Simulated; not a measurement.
# Os, fcc: geometry optimisation

All numbers below come from DFT, revPBE, plane waves (420 eV) with PAW, scalar-relativistic. The PAW files were generated under PBE, with cores re-solved for the functional.

k-point mesh 14×14×14, Fermi-Dirac smearing 0.1 eV, no spin polarisation. Cell and atoms relax.

Starting structure:

```cif
data_structure
_symmetry_space_group_name_H-M 'P 1'
_symmetry_Int_Tables_number 1
_cell_length_a 2.7047
_cell_length_b 2.7047
_cell_length_c 2.7047
_cell_angle_alpha 60.000
_cell_angle_beta 60.000
_cell_angle_gamma 60.000
_cell_volume 13.99
loop_
_atom_site_label
_atom_site_type_symbol
_atom_site_fract_x
_atom_site_fract_y
_atom_site_fract_z
_atom_site_occupancy
Os1 Os 0.00000 0.00000 0.00000 1
```

**Question.** What cell does the relaxation end in?

**Answer.** Fm-3m with a = 3.867 Å; 14.46 Å³ per atom against 13.99 at the start (3.3 %).

**Question.** How much energy does the relaxation gain?

**Answer.** 18.7 meV per atom.

Path of the relaxation (the plane waves are chosen anew near the end, which can shift the energy a little):

```tsv
step	E − E(final) (meV/atom)	V (Å³/atom)	P (GPa)	max force (eV/Å)
0	18.72	13.991	13.36	0.000
1	0.54	14.512	-1.45	0.000
2	0.25	14.456	-0.02	0.000
3	0.00	14.456	-0.05	0.000
```

The revPBE relaxation behind this took 2.6 s (wall time) on 2 threads of Arm Neoverse V2. The host was shared with other jobs. The program was a development build.
